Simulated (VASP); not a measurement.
# Co (I4/mmm) in VASP: density of states with PBE

Aim: the density of states of Co with PBE.

Everything below comes from runs of VASP 6.6.1. Logs are shortened: lines on timing, memory, paths and dates and some standing lists are left out, and cuts for length are marked.

## Step 1: The structure

It takes space group I4/mmm (No. 139, tetragonal). Conventional cell: a = 3.012 Å, b = 3.012 Å, c = 2.485 Å, α = 90.00°, β = 90.00°, γ = 90.00°. Co (site symmetry 4/mmm) has 10 Co at 2.47 to 2.49 Å as nearest neighbours.

The cell was built by a generator and needn't be a form met in nature.

## Step 2: Density of states, PBE

The input, POSCAR:

```
Co
1.0
   -1.5061980000      1.5061980000      1.2425660000
    1.5061980000     -1.5061980000      1.2425660000
    1.5061980000      1.5061980000     -1.2425660000
Co
1
Direct
    0.0000000000      0.0000000000      0.0000000000
```

The input, INCAR.step1:

```
SYSTEM = Co
  PREC = Accurate
  ENCUT = 520
  EDIFF = 1E-6
  ISMEAR = -1
  SIGMA = 0.1
  LREAL = .False.
  LASPH = .True.
  NELM = 100
  ALGO = Fast
  ISIF = 2
  LWAVE = .False.
  LCHARG = .True.
  LMAXMIX = 4
  GGA = PE
  NBANDS = 10
```

The input, KPOINTS.step1:

```
Automatic mesh
0
Gamma
  17 17 17
  0 0 0
```

The input, INCAR.step2:

```
SYSTEM = Co
  PREC = Accurate
  ENCUT = 520
  EDIFF = 1E-6
  ISMEAR = -5
  SIGMA = 0.1
  LREAL = .False.
  LASPH = .True.
  NELM = 100
  ALGO = Fast
  ISIF = 2
  LWAVE = .False.
  LCHARG = .False.
  LMAXMIX = 4
  GGA = PE
  LORBIT = 10
  NEDOS = 2001
  ICHARG = 11
```

The input, KPOINTS.step2:

```
Automatic mesh
0
Gamma
  26 26 26
  0 0 0
```

Potentials or basis: VASP PAW PBE potentials, release 64 (Co).

On the command line:

```bash
$ cat potpaw_PBE.64/Co/POTCAR > POTCAR
$ cp INCAR.step1 INCAR
$ cp KPOINTS.step1 KPOINTS
$ mpirun -np 1 vasp_std > vasp.out
$ cp INCAR.step2 INCAR
$ cp KPOINTS.step2 KPOINTS
$ mpirun -np 1 vasp_std > vasp.out
```

OUTCAR:

```text
SYSTEM = Co
   PREC = Accurate
   ENCUT = 520
   EDIFF = 1E-6
   ISMEAR = -5
   LREAL = .False.
   LASPH = .True.
   NELM = 100
   ISIF = 2
   GGA = PE
   LORBIT = 10
   ICHARG = 11

 ion  position               nearest neighbor table
   1  0.000  0.000  0.000-

  LATTYP: Found a body centered tetragonal cell.
 ALAT       =     3.0123960000
 C/A-ratio  =     0.8249685632

  Lattice vectors:

 A1 = (  -1.5061980000,   1.5061980000,   1.2425660000)
 A2 = (   1.5061980000,  -1.5061980000,   1.2425660000)
 A3 = (   1.5061980000,   1.5061980000,  -1.2425660000)

Analysis of symmetry for initial positions (statically):
=====================================================================
 Subroutine PRICEL returns:
 Original cell was already a primitive cell.

 Routine SETGRP: Setting up the symmetry group for a
 body centered tetragonal supercell.

 Subroutine GETGRP returns: Found 16 space group operations
 (whereof 16 operations were pure point group operations)
 out of a pool of 16 trial point group operations.

The static configuration has the point symmetry D_4h.

Analysis of symmetry for dynamics (positions and initial velocities):
=====================================================================
 Subroutine PRICEL returns:
 Original cell was already a primitive cell.

 Routine SETGRP: Setting up the symmetry group for a
 body centered tetragonal supercell.

 Subroutine GETGRP returns: Found 16 space group operations
 (whereof 16 operations were pure point group operations)
 out of a pool of 16 trial point group operations.

The dynamic configuration has the point symmetry D_4h.

 Subroutine INISYM returns: Found 16 space group operations
 (whereof 16 operations are pure point group operations),
 and found     1 'primitive' translations

----------------------------------------------------------------------------------------

                                     Primitive cell

  volume of cell :      11.2757

  direct lattice vectors                    reciprocal lattice vectors
    -1.506198000  1.506198000  1.242566000     0.000000000  0.331961668  0.402393112
     1.506198000 -1.506198000  1.242566000     0.331961668  0.000000000  0.402393112
     1.506198000  1.506198000 -1.242566000     0.331961668  0.331961668  0.000000000

  length of vectors
     2.466016037  2.466016037  2.466016037     0.521650041  0.521650041  0.469464693

  position of ions in fractional coordinates (direct lattice)
     0.000000000  0.000000000  0.000000000

  ion indices of the primitive-cell ions
   primitive index   ion index
                 1           1

----------------------------------------------------------------------------------------

 KPOINTS: Automatic mesh

Automatic generation of k-mesh.
 Grid dimensions read from file:
 generate k-points for:   26   26   26

 Generating k-lattice:

  Cartesian coordinates                     Fractional coordinates (reciprocal lattice)
     0.000000000  0.012767756  0.015476658     0.038461538 -0.000000000  0.000000000
     0.012767756  0.000000000  0.015476658    -0.000000000  0.038461538  0.000000000
     0.012767756  0.012767756  0.000000000     0.000000000  0.000000000  0.038461538

  Length of vectors
     0.020063463  0.020063463  0.018056334

  Shift w.r.t. Gamma in fractional coordinates (k-lattice)
     0.000000000  0.000000000  0.000000000

 TETIRR: Found  43137 inequivalent tetrahedra from   105456

 Subroutine IBZKPT returns following result:
 ===========================================

 Found   1330 irreducible k-points:

 Following reciprocal coordinates:
            Coordinates               Weight
  0.000000  0.000000  0.000000      1.000000
  0.038462  0.000000  0.000000      8.000000
  0.076923  0.000000  0.000000      8.000000
  0.115385  0.000000 -0.000000      8.000000
  0.153846  0.000000  0.000000      8.000000
  0.192308  0.000000 -0.000000      8.000000
[... 16 lines left out ...]
  0.346154  0.038462 -0.000000     16.000000
  0.384615  0.038462 -0.000000     16.000000
 [... further k-points ...]
   k-points           NKPTS =   1330   k-points in BZ     NKDIM =   1330   number of bands    NBANDS=      8
   number of dos      NEDOS =   2001   number of ions     NIONS =      1
   total plane-waves  NPLWV =   5832
   dimension x,y,z NGX =    18 NGY =   18 NGZ =   18
   dimension x,y,z NGXF=    36 NGYF=   36 NGZF=   36
   ions per type =               1
   NGX,Y,Z   is equivalent  to a cutoff of  12.13, 12.13, 12.13 a.u.
   NGXF,Y,Z  is equivalent  to a cutoff of  24.27, 24.27, 24.27 a.u.
 SYSTEM =  Co
   PREC   = accura    normal or accurate (medium, high low for compatibility)
   ISTART =      0    job   : 0-new  1-cont  2-samecut
   ICHARG =     11    charge: 1-file 2-atom 10-const
   ISPIN  =      1    spin polarized calculation?
   LNONCOLLINEAR =      F non collinear calculations
   LSORBIT =      F    spin-orbit coupling
   LASPH  =      T    aspherical Exc in radial PAW
   ENCUT  =  520.0 eV  38.22 Ry    6.18 a.u.   4.59  4.59  4.59*2*pi/ulx,y,z
   NELM   =    100;   NELMIN=  2; NELMDL=  0     # of ELM steps
   EDIFF  = 0.1E-05   stopping-criterion for ELM
   LREAL  =      F    real-space projection
   EDIFFG = 0.1E-04   stopping-criterion for IOM
   NSW    =      0    number of steps for IOM
   IBRION =     -1    ionic relax: 0-MD 1-quasi-New 2-CG
   NFREE  =      0    steps in history (QN), initial steepest desc. (CG)
   ISIF   =      2    stress and relaxation
   ISYM   =      2    0-nonsym 1-usesym 2-fastsym
   POTIM  = 0.5000    time-step for ionic-motion
   TEBEG  =    0.0;   TEEND  =   0.0 temperature during run
   PSTRESS=    0.0 pullay stress
   NELECT =       9.0000    total number of electrons
   NUPDOWN=      -1.0000    fix difference up-down
   EMIN   =  10.00;   EMAX   =-10.00  energy-range for DOS
   EFERMI =   0.00;   METHOD = LEGACY
   ISMEAR =    -5;   SIGMA  =   0.10  broadening in eV -4-tet -1-fermi 0-gaus
   EFERMI_NEDOS =   21; number of points for ismear=-14 and -15
   IALGO  =     68    algorithm
   IMIX   =      4    mixing-type and parameters
     AMIX     =   0.40;   BMIX     =  1.00
     AMIX_MAG =   1.60;   BMIX_MAG =  1.00
  volume/ion in A,a.u.               =      11.28        76.09
  Fermi-wavevector in a.u.,A,eV,Ry     =   1.518592  2.869723 31.376694  2.306122
  Thomas-Fermi vector in A             =   2.627692
   LORBIT       =     10    0 simple, 1 ext, 2 COOP (PROOUT), +10 PAW based schemes
   GGA     = PE    functional components
   LHFCALC =     F    Hartree Fock is set to
   AEXX    =    0.0000 exact exchange contribution
   IVDW    =     0    specifies the selected vdW correction
   LEPSILON=     F    determine dielectric tensor
   LRPA    =     F    only Hartree local field effects (RPA)
 non-spin polarized calculation
 RMM-DIIS sequential band-by-band and
 Fermi weights with tetrahedron method with Bloechl corrections
  energy-cutoff  :      520.00
  volume of cell :       11.28
 maximum number of plane-waves:       317

 number of electron       8.9999992 magnetization

 Free energy of the ion-electron system (eV)
  ---------------------------------------------------
  ext. energy  EPLUGINS =         0.00000000
  ---------------------------------------------------
  free energy    TOTEN  =        -6.62082016 eV

  energy without entropy =       -6.62082016  energy(sigma->0) =       -6.62082016

 E-fermi :   9.4764     XC(G=0): -13.1825

 val. band max:        9.5085723517   @ k =   0.4231   0.0385   0.0385
 cond. band min:       9.4637581790   @ k =  -0.1154  -0.3462   0.1154
 fundamental gap:     -0.0448141727
 Fermi energy:         9.4764191455

 k-point     1 :       0.0000    0.0000    0.0000
  band No.  band energies     occupation
      1       1.0375      2.00000
      2       7.2408      2.00000
      3       8.3060      2.00000
      4       8.3309      2.00000
      5       8.3309      2.00000
      6       9.6974      0.00000
      7      32.6829      0.00000
      8      32.6829      0.00000

 k-point     2 :       0.0385    0.0000    0.0000
  band No.  band energies     occupation
      1       1.1037      2.00000
      2       7.2549      2.00000
      3       8.3038      2.00000
      4       8.3248      2.00000
      5       8.3356      2.00000
      6       9.6822      0.00000
      7      32.5652      0.00000
      8      32.5972      0.00000

 k-point     3 :       0.0769    0.0000    0.0000
  band No.  band energies     occupation
      1       1.3009      2.00000
      2       7.2897      2.00000
      3       8.2520      2.00000
      4       8.3143      2.00000
      5       8.3954      2.00000
      6       9.6394      0.00000
      7      32.2277      0.00000
      8      32.3670      0.00000

 k-point     4 :       0.1154    0.0000   -0.0000
  band No.  band energies     occupation
      1       1.6240      2.00000
      2       7.3221      2.00000
      3       8.1656      2.00000
      4       8.3247      2.00000
      5       8.4963      2.00000
      6       9.5766      0.00000
      7      31.6944      0.00000
      8      32.0449      0.00000

 k-point     5 :       0.1538    0.0000    0.0000
  band No.  band energies     occupation
      1       2.0639      2.00000
      2       7.3188      2.00000
      3       8.0558      2.00000
      4       8.3915      2.00000
      5       8.6318      2.00000
      6       9.5035      0.24294
      7      30.9252      0.00000
      8      31.6713      0.00000
[... 177 lines left out ...]
 k-point    22 :       0.3077    0.0385    0.0000
  band No.  band energies     occupation
      1       4.7557      2.00000
      2       6.8053      2.00000
      3       8.1117      2.00000
      4       9.1931      2.00000
      5       9.4724      1.16876
      6       9.5756      0.00902
      7      22.9409      0.00000
      8      28.2951      0.00000

 k-point    23 :       0.3462    0.0385   -0.0000
  band No.  band energies     occupation
      1       5.0779      2.00000
      2       6.6822      2.00000
      3       8.5726      2.00000
      4       9.1869      2.00173
      5       9.7414     -0.04393
      6       9.7965      0.00000
      7      21.1957      0.00000
      8      27.7437      0.00000

 k-point    24 :       0.3846    0.0385   -0.0000
  band No.  band energies     occupation
      1       5.2341      2.00000
      2       6.5838      2.00000
      3       9.0013      2.00000
      4       9.3274      1.90428
      5       9.8877      0.00000
      6      10.1547      0.00000
      7      19.6354      0.00000
      8      27.2918      0.00000

 [... further k-points ...]

------------------------ aborting loop because EDIFF is reached ----------------------------------------

  FORCE on cell =-STRESS in cart. coord.  units (eV):
  Direction    XX          YY          ZZ          XY          YZ          ZX
  --------------------------------------------------------------------------------------
  -------------------------------------------------------------------------------------
  Total       -1.3036283     -1.3036283     -1.0731123      0.0000000      0.0000000     -0.0000000
  in kB     -185.2340280   -185.2340280   -152.4797479      0.0000000      0.0000000     -0.0000000
  external PRESSURE =    -174.3159346 kB  Pullay stress =       0.0000000 kB

 VOLUME and BASIS-vectors are now :
 -----------------------------------------------------------------------------
  energy-cutoff  :      520.00
  volume of cell :       11.28
      direct lattice vectors                 reciprocal lattice vectors
    -1.506198000  1.506198000  1.242566000     0.000000000  0.331961668  0.402393112
     1.506198000 -1.506198000  1.242566000     0.331961668  0.000000000  0.402393112
     1.506198000  1.506198000 -1.242566000     0.331961668  0.331961668  0.000000000

 POSITION                                       TOTAL-FORCE (eV/Angst)
 -----------------------------------------------------------------------------------
      0.00000      0.00000      0.00000         0.000000      0.000000      0.000000
 -----------------------------------------------------------------------------------
    total drift:                                0.000000     -0.000000      0.000000

  FREE ENERGIE OF THE ION-ELECTRON SYSTEM (eV)
  ---------------------------------------------------
  free  energy   TOTEN  =        -6.6208201617 eV

  energy  without entropy=       -6.6208201617  energy(sigma->0) =       -6.62082016

 total charge

# of ion       s       p       d       tot
------------------------------------------
    1        0.469   0.476   7.276   8.221
```

Wall time 52 s (1 thread of AMD EPYC 9R45 (Zen 5), shared host); peak memory 0.27 GiB.

What came out:

```yaml
Valence_electrons_inside_the_program's_atomic_spheres: Co 8.22
```

States per cell in windows of 1 eV (zero at the Fermi level; states under -8 eV left out):
| from (eV) | total | Co1_d | Co1_p | Co1_s |
| --- | --- | --- | --- | --- |
| -8.0 | 0.07 | 0.00 | 0.00 | 0.04 |
| -7.0 | 0.11 | 0.00 | 0.01 | 0.06 |
| -6.0 | 0.18 | 0.02 | 0.03 | 0.08 |
| -5.0 | 0.46 | 0.19 | 0.05 | 0.12 |
| -4.0 | 1.23 | 0.87 | 0.08 | 0.10 |
| -3.0 | 2.15 | 1.84 | 0.12 | 0.01 |
| -2.0 | 1.92 | 1.65 | 0.13 | 0.02 |
| -1.0 | 2.93 | 2.78 | 0.05 | 0.01 |
| 0.0 | 1.61 | 1.51 | 0.04 | 0.02 |
| 1.0 | 0.33 | 0.21 | 0.06 | 0.02 |
| 2.0 | 0.29 | 0.15 | 0.08 | 0.02 |
| 3.0 | 0.25 | 0.11 | 0.08 | 0.02 |
| 4.0 | 0.20 | 0.08 | 0.07 | 0.01 |
| 5.0 | 0.15 | 0.05 | 0.06 | 0.01 |
| 6.0 | 0.22 | 0.08 | 0.06 | 0.05 |
| 7.0 | 0.20 | 0.06 | 0.07 | 0.03 |

Caveat: the run has no spin polarisation; tetrahedron occupations give inexact forces and stress in metals. Spin polarisation is off, so any magnetic state and its effect on volume and gap are missing.
